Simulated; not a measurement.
## YbSi₂ (AlB2-type structure)

Computed with an electronic-structure code (plane waves, PAW, 420 eV cutoff): PBE, scalar-relativistic, no spin polarisation, Γ-centred 10×10×8 mesh, 0.05 eV Gaussian smearing. The datasets are the program's generated set soft_2.

```
Yb Si
1.0
     4.04521    0.00000    0.00000
    -2.02261    3.50326    0.00000
     0.00000    0.00000    3.93591
Yb Si
1 2
Direct
  0.00000 0.00000 0.00000
  0.33333 0.66667 0.50000
  0.66667 0.33333 0.50000
```

The compound is reported in the structure type of the start.

The geometry was relaxed with PBE and stays fixed; the gap of the first row includes a band path, the others are on their meshes. A negative pressure means that the level wants a smaller cell.

| level | k-mesh | gap (eV) | P (GPa) | f electrons (Löwdin) | rough cost (core-min) |
| --- | --- | --- | --- | --- | --- |
| PBE | 10×10×8 | metal | 0.0 | 13.71 | – |
| LDA | 10×10×8 | metal | -5.6 | 13.72 | 0.08 |
| PBE with spin–orbit coupling | 10×10×8 | metal | -0.3 | 13.65 | 0.8 |
| PBEsol | 10×10×8 | metal | -3.2 | 13.70 | 0.08 |

(1) What do the gap and the pressure become under r²SCAN (10×10×8, 500 eV)?

Answer:

(1) Gap zero (metallic), pressure -1.3 GPa; cost roughly 16 core-seconds.

**Reading the ladder.**

To first order a pressure P at this geometry moves the equilibrium volume by ΔV/V ≈ P/B0, with B0 = 67 GPa from PBE's equation of state: PBE with spin–orbit coupling −0.33/66.9 = −0.5 %, about 18.5 Å³/atom; r²SCAN −1.27/66.9 = −1.9 %, about 18.2 Å³/atom; PBEsol −3.23/66.9 = −4.8 %, about 17.7 Å³/atom; LDA −5.60/66.9 = −8.4 %, about 17.0 Å³/atom (from 18.59). These are estimates, not relaxations, and those over 6 % overshoot where the cell shrinks, since it stiffens.

The pressures rise from LDA over PBEsol to PBE. The gradient terms favour an uneven density and so weaken the binding; PBEsol's are smaller than PBE's, and LDA has none.

Without a U the 4f levels of Yb lie too near the Fermi level, so their share of the states there, and what hangs on it, is overstated. Spin polarisation wasn't allowed in this run, so with an open shell this may not be the ground state.

Pressures are a third of the stress tensor's trace; costs are rough, on shared cores (Arm Neoverse V2).
